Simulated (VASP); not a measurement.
# Bi₂Se₃, change of the density on joining parts: which settings are enough?

Bi₂Se₃, R-3m (no. 166), 5 atoms in the cell. PBE, change of the density when parts are joined; PAW potentials Bi_d, Se (PBE set). VASP 6.6.1.

Wanted: electrons moved within 0.01 per cell; change half way within 0.002 e/Å³.

Parts: the Bi atoms and the rest.

The series start from Cutoff ENCUT (eV): 500; k mesh: 7 × 7 × 7; PREC: Accurate. Each series keeps the choices made before it, and each single choice may use up half of a tolerance. Times cover all steps of a run.

## Cutoff ENCUT (eV)

| Cutoff ENCUT (eV) | Electrons moved (per cell) | Change half way, largest deviation (e/Å³) |
|---|---|---|
| 250 | 1.205 | 0.0005 |
| 300 | 1.204 | 0.0002 |
| 350 | 1.204 | 0.0001 |
| 400 | 1.204 | 0.0001 |
| 500 | 1.204 | 0.0000 |
| 600 | 1.204 | 0.0000 |
| 750 (reference) | 1.204 | 0.0000 |

Chosen: 250, the loosest value from which every tighter one stays within half of the tolerance.

## k mesh

| k mesh | Electrons moved (per cell) | Change half way, largest deviation (e/Å³) |
|---|---|---|
| 3 × 3 × 3 | 1.220 | 0.0046 |
| 4 × 4 × 4 | 1.228 | 0.0004 |
| 6 × 6 × 6 | 1.206 | 0.0005 |
| 7 × 7 × 7 | 1.205 | 0.0001 |
| 9 × 9 × 9 | 1.206 | 0.0001 |
| 11 × 11 × 11 (reference) | 1.208 | 0.0000 |

Chosen: 6 × 6 × 6.

## PREC

| PREC | Electrons moved (per cell) | Change half way, largest deviation (e/Å³) |
|---|---|---|
| Accurate | 1.206 | 0.0000 |
| Normal | 1.206 | 0.0000 |
| Single | 1.208 | 0.0000 |

Chosen: Normal; it ran faster than the first row here, though the host's load varied.

## All choices together

| Input | Electrons moved (per cell) | Change half way, largest deviation (e/Å³) |
|---|---|---|
| program defaults but ENCUT = 400, k points 0.5 per Å apart (naive) | 1.222 | 0.0007 |
| chosen settings | 1.206 | 0.0005 |
| reference settings throughout | 1.207 | 0.0000 |

The tolerance is met.

Values of the reference run: Change half way: 0.07002, -0.02131, -0.01546 e/Å³.

## The input

INCAR.step1:
```
PREC     = Normal         # precision mode
ENCUT    = 250            # plane-wave cutoff, eV
EDIFF    = 1E-6           # SCF threshold, eV
ISMEAR   = 0              # smearing method
SIGMA    = 0.02           # smearing width, eV
LASPH    = T              # aspherical terms in the spheres
LREAL    = F              # projectors in reciprocal space
ALGO     = Normal         # electronic algorithm
NELM     = 120            # most SCF steps
LWAVE    = F              # write WAVECAR
LCHARG   = T              # write CHGCAR
NBANDS   = 32             # bands
KPAR     = 4            
GGA      = PE             # functional
```

INCAR.step2, as INCAR.step1 but for:
```
- SIGMA = 0.02
- NBANDS = 32
+ SIGMA = 0.05
```

KPOINTS:
```
Automatic mesh
0
Gamma
  6 6 6
  0 0 0
```

POSCAR.step1:
```
Bi2Se3
1.0
    2.0715000000      1.1959810826      9.5453333333
   -2.0715000000      1.1959810826      9.5453333333
    0.0000000000     -2.3919621653      9.5453333333
Bi Se
2 3
Direct
    0.5992000000      0.5992000000      0.5992000000
    0.4008000000      0.4008000000      0.4008000000
    0.7883000000      0.7883000000      0.7883000000
    0.2117000000      0.2117000000      0.2117000000
    0.0000000000      0.0000000000      0.0000000000
```

POSCAR.step2:
```
Bi
1.0
    2.0715000000      1.1959810826      9.5453333333
   -2.0715000000      1.1959810826      9.5453333333
    0.0000000000     -2.3919621653      9.5453333333
Bi
2
Direct
    0.5992000000      0.5992000000      0.5992000000
    0.4008000000      0.4008000000      0.4008000000
```

POSCAR.step3:
```
Se
1.0
    2.0715000000      1.1959810826      9.5453333333
   -2.0715000000      1.1959810826      9.5453333333
    0.0000000000     -2.3919621653      9.5453333333
Se
3
Direct
    0.7883000000      0.7883000000      0.7883000000
    0.2117000000      0.2117000000      0.2117000000
    0.0000000000      0.0000000000      0.0000000000
```

Commands (each step's output is kept before the next begins):
```
cat potpaw_PBE.64/Bi_d/POTCAR potpaw_PBE.64/Se/POTCAR > POTCAR
cp INCAR.step1 INCAR
cp POSCAR.step1 POSCAR
mpirun -np 4 vasp_std > vasp.out
cat potpaw_PBE.64/Bi_d/POTCAR > POTCAR
rm WAVECAR CHGCAR CHG
cp INCAR.step2 INCAR
cp POSCAR.step2 POSCAR
mpirun -np 4 vasp_std > vasp.out
cat potpaw_PBE.64/Se/POTCAR > POTCAR
rm WAVECAR CHGCAR CHG
cp POSCAR.step3 POSCAR
mpirun -np 4 vasp_std > vasp.out
```

Limits: the parts are computed at the places that they have in the crystal, without relaxing.

The chosen input took VASP 6.6.1 29 s on 4 cores (AMD EPYC 9R45 (Zen 5)), a shared host.

## An input that fails: ENCUT = 300 for the parts alone (steps 2 and 3), whose density grids then differ from the whole's

It ends without the result that was asked for.

Changes against the starting input:
```
(steps 2 and 3)
- ENCUT = 500
+ ENCUT = 300
```
